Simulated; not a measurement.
GaBi:

```
Ga Bi
1.0
     0.00000    2.99922    2.99922
     2.99922    0.00000    2.99922
     2.99922    2.99922    0.00000
Ga Bi
1 1
Direct
  0.00000 0.00000 0.00000
  0.50000 0.50000 0.50000
```

The cell was built by a generator and needn't be a form met in nature.

- Program: an electronic-structure code
- Task: relaxation of cell and atoms
- Functional: BLYP
- Potentials or basis: built-in PAW
- Cutoff: 420 eV (not typed: the program's choice for these potentials)
- k mesh: 8 × 8 × 8
- Occupations: fermi-dirac, width 0.05 eV
- Spin: no spin polarisation

At the start: volume 26.98 Å³/atom.

Task: How do energy, volume and symmetry change on relaxing?

Result: It ends after 5 steps and the volume is 29.40 Å³/atom (+9.0 %); space group Fm-3m (No. 225, to 0.05 Å).

Step by step:
```csv
step,energy change (eV),largest force (eV/Å),volume (Å³)
1,0.0000,0.0000,53.96
2,-0.0499,0.0000,59.93
3,-0.0524,0.0000,58.99
4,-0.0525,0.0000,58.81
5,-0.0535,0.0000,58.81
```

Final structure:
```
CELL_PARAMETERS angstrom
0.00000 3.08649 3.08649
3.08649 0.00000 3.08649
3.08649 3.08649 0.00000
ATOMIC_POSITIONS crystal
Ga 0.00000 0.00000 0.00000
Bi 0.50000 0.50000 0.50000
```

Caveat: the plane-wave basis is chosen anew once the cell has moved, so the energies of steps on either side of that aren't comparable; the PAW data sets come from PBE, with cores solved anew for the run's functional, which leaves a small shift of forces and pressure.

A run of the BLYP cell relaxation behind this (2 atoms in its input) took 5.3 s (wall time) on 2 threads of Arm Neoverse V2, with a peak memory of 0.33 GiB. Launch command: `dft run input.yaml --threads 2 --pin off --max-ram 5632MiB --backend cpu --events-out ev --progress --plain --runs-dir out`. The host was shared with other jobs. The program was a development build.
